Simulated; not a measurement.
Two free-standing sheets computed with a PAW code: ZnBr2 (2H monolayer, relaxed with r2SCAN, a = 3.652 Å); ZrS2 (2H monolayer, relaxed with r2SCAN, a = 3.578 Å). Levels count from the vacuum; they are Kohn-Sham or hybrid levels of free sheets, without interface dipoles, strain from stacking or quasiparticle shifts. All cells are spin-unpolarised, without nuclear motion, and some may be hypothetical.

| level | ZnBr2 valence top (eV) | ZnBr2 conduction bottom (eV) | ZrS2 valence top (eV) | ZrS2 conduction bottom (eV) |
| --- | --- | --- | --- | --- |
| PBE | -6.73 | -4.05 | -6.84 | -5.87 |
| r2SCAN | -7.11 | -3.84 | -7.16 | -5.89 |
| HSE06 | -7.52 | -3.67 | -7.55 | -5.75 |
| PBE0 | -7.89 | -3.35 | -7.93 | -5.41 |

Work out the band offsets of the pair with HSE06.
Valence offset: -7.52 − (-7.55) = 0.03 eV, with ZnBr2 on top. Conduction offset: |-3.67 − (-5.75)| = 2.08 eV, with ZrS2 lower.

Which type of alignment is that, and where do carriers collect?
Type II: holes collect in ZnBr2 and electrons in ZrS2, across an interlayer gap of -5.75 − (-7.52) = 1.77 eV. One offset is under 0.1 eV, so the type isn't safe. All levels in the table give this type.

What is the lattice mismatch?
(3.578 − 3.652)/3.652 = -2.0 %, so a stack forms a moiré pattern or strains both layers.

Do the edges of ZnBr2 straddle the water redox levels at pH 0, −4.44 and −5.67 eV?
The conduction bottom, -3.67 eV, lies 0.77 eV above H⁺/H₂, and the valence top, -7.52 eV, 1.85 eV below O₂/H₂O: yes, before overpotentials and solvation.

Spin-orbit coupling is left out.

Where an edge lies off the special points, it is a point of the mesh or the k point where a search put PBE's edge or least direct gap, reused for the other functionals, whose own edges may lie a little apart; PBE's own value is read along its path and can be a few hundredths of an eV high.

The meshes of the hybrids are coarse, so their gaps aren't converged to the digits shown.

Cost: 12 timed runs behind this (inputs of 3 atoms) needed 6.2 s to 2.4 min of wall time each (median 25 s), on 2 to 4 threads of AMD EPYC 7R13 (Zen 3) or Arm Neoverse N1, plus one NVIDIA H100 GPU for 4 of the runs. For example: PBE band structure (2 runs), 6.2 to 10 s each on 2 to 4 threads; HSE06 single point (2 runs), 36 s to 2.4 min each on 2 to 4 threads, plus one NVIDIA H100 GPU for one of the runs. The times give a sense of scale, and aren't a controlled comparison. The hosts were shared, so the times are rough. The program was a development build.
